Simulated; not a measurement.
# K₂CO₃ at a changed volume: ⁴¹K nuclear quadrupole resonance

Cell: a Materials Project structure (computed, not necessarily an observed phase), relaxed with PBE at fixed cell and then changed (volume scaled by 1.02).

Space group P6_3/mmc (No. 194); a = 5.7802, c = 6.8610 Å, γ = 120.00°.

```
site  Wyckoff  site symmetry       x       y       z
  K1       2c           -6m2  0.6667  0.3333  0.7500
  K3       2a           -3m.  0.0000  0.0000  0.5000
   C       2d           -6m2  0.3333  0.6667  0.7500
   O       6h            mm2  0.5943  0.7972  0.7500
```

One atom of each set is listed.

All values are calculated (DFT, PBE, plane waves and PAW, scalar-relativistic, 420 eV cutoff, Γ-centred 4×4×3 k-points, Fermi–Dirac smearing 0.02 eV), not measured.

⁴¹K: I = 3/2, Q = 73.40 mb (year-2017 value). Static lattice, zero field.

Sites with a gradient: K1 (2 atoms; 6 O at 2.91 Å); K3 (2 atoms; 6 O at 2.66 Å).

**Question.** The simulated spectrum has lines at 0.389, 3.71 MHz. Sort them into the sets that belong together, and say which site each set most likely comes from.

**Answer.** For I = 3/2 there is one line, ν = (|C_Q|/2)(1 + η²/3)^½. K1: 3.71 MHz (|C_Q| = 7.42 MHz, η = 0.00). K3: 0.389 MHz (|C_Q| = 0.777 MHz, η = 0.00).

The sites follow from the calculation. An axis of threefold or higher order runs through K3 and K1, so V_zz lies along it and η is zero. Like point charges on the first shell alone (each adding as 1/d³) would give the same order.

The atoms aren't relaxed in the changed cell (largest force 0.5 eV/Å).

Timing: the run behind this (12 atoms in its input) needed 7.4 s (wall time) on one thread of Arm Neoverse V1. The command was `dft run input.yaml --threads 1 --pin off --max-ram 3072MiB --backend cpu --events-out ev --progress --plain --runs-dir out`. The host was shared with other jobs. The program was a development build.
